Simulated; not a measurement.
**How far is this ZnH2O2 from the hull?**

Computed with an electronic-structure code, DFT PBE, scalar-relativistic, plane waves, PAW. All cells share a 420 eV cutoff and Γ-centred k meshes spaced at most about 0.3 Å⁻¹ (2π included). No spin polarisation.

Energies over the elements count from the elements' standard structures at the same level (H₂, O₂ as molecules), with no fitted energy shifts.

Temperature and zero-point effects are left out. With hydrogen, zero-point motion can shift formation energies by some tens of meV/atom.

The competitors are the elements and 5 reference phases of this chemical system (from databases or known types: H2O, HO, Zn5O12, ZnH2O2, ZnO), relaxed at the same level; other known phases may be missing.

The candidate was reached from: ZnH2O2 type. Only a and b repeat, and vacuum parts the sheet from its images along c.

```yaml
crystal:
  periodic: [true, true, false]
  lattice:
    - [3.23733, 0.00000, 0.00000]
    - [-1.61867, 2.80361, 0.00000]
    - [0.00000, 0.00000, 31.89854]
  atoms:
    - { symbol: Zn, position: [0.00000, 0.00000, 0.29782] }
    - { symbol: H, position: [0.66667, 0.33333, 0.23527] }
    - { symbol: H, position: [0.33333, 0.66667, 0.36037] }
    - { symbol: O, position: [0.33333, 0.66667, 0.33005] }
    - { symbol: O, position: [0.66667, 0.33333, 0.26559] }
```

Task: Where does it stand against these competitors?

Result: Not the lowest form: another structure of the same formula lies lower. Its formation energy is -1.102 eV/atom. The lowest competing phase at this composition is this:

```json
{"phase": "ZnH2O2", "space group": "P2_12_12_1 (No. 19)", "source": "Materials Project", "share of atoms": "1.0000", "ΔE_f (eV/atom)": "-1.201"}
```

The candidate lies 99 meV/atom above this phase (100 meV/atom from unrounded values). The rivals are bulk phases, so the margin includes the cost of making a free sheet. Checks: no imaginary mode at Γ (other wave vectors untested).
